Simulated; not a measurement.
# Two states of MnAs

```xyz
4
Lattice="5.1642 2.5821 2.5821 2.5821 5.1642 2.5821 2.5821 2.5821 5.1642" Properties=species:S:1:pos:R:3 pbc="T T T"
Mn    0.0000    0.0000    0.0000
Mn    5.1642    5.1642    5.1642
As    2.5821    2.5821    2.5821
As    7.7463    7.7463    7.7463
```

Single point with PBE, with U_eff = 4.08 eV on Mn d (all-electron-ortho-atomic projectors). Cutoff 420 eV, PAW datasets, 6×6×6 Γ-centred k mesh, fermi-dirac filling (width 0.1 eV).

State A: Mn1 up, Mn2 up (collinear spin). State B: Mn1 up, Mn2 down (collinear spin).

Problem. Which state is lower, and how do they differ?

Solution. State A is lower by 197.5 meV an atom at zero smearing; in free energy at this smearing B lies +191.0 meV an atom from A.

```json
{"state": "A", "free energy (meV/atom)": "0.0", "largest moment in a small sphere (μB)": "4.12", "net moment (μB/cell)": "8.08", "gap on mesh (eV)": "metal", "pressure (GPa)": "11.6", "largest force (eV/Å)": "0.00"}
{"state": "B", "free energy (meV/atom)": "191.0", "largest moment in a small sphere (μB)": "4.07", "net moment (μB/cell)": "0.00", "gap on mesh (eV)": "metal", "pressure (GPa)": "12.7", "largest force (eV/Å)": "0.00"}
```

Origin: a known structure type with other elements, at an estimated volume, so it need not be a known compound. Caveats: the k mesh is coarse if the cell is a metal; atoms or cell far from equilibrium.

Cost: of two timed runs behind this (inputs of 4 atoms), the shorter took 58 s of wall time and the longer 65 s, on one thread (processor not recorded). The program was a development build.
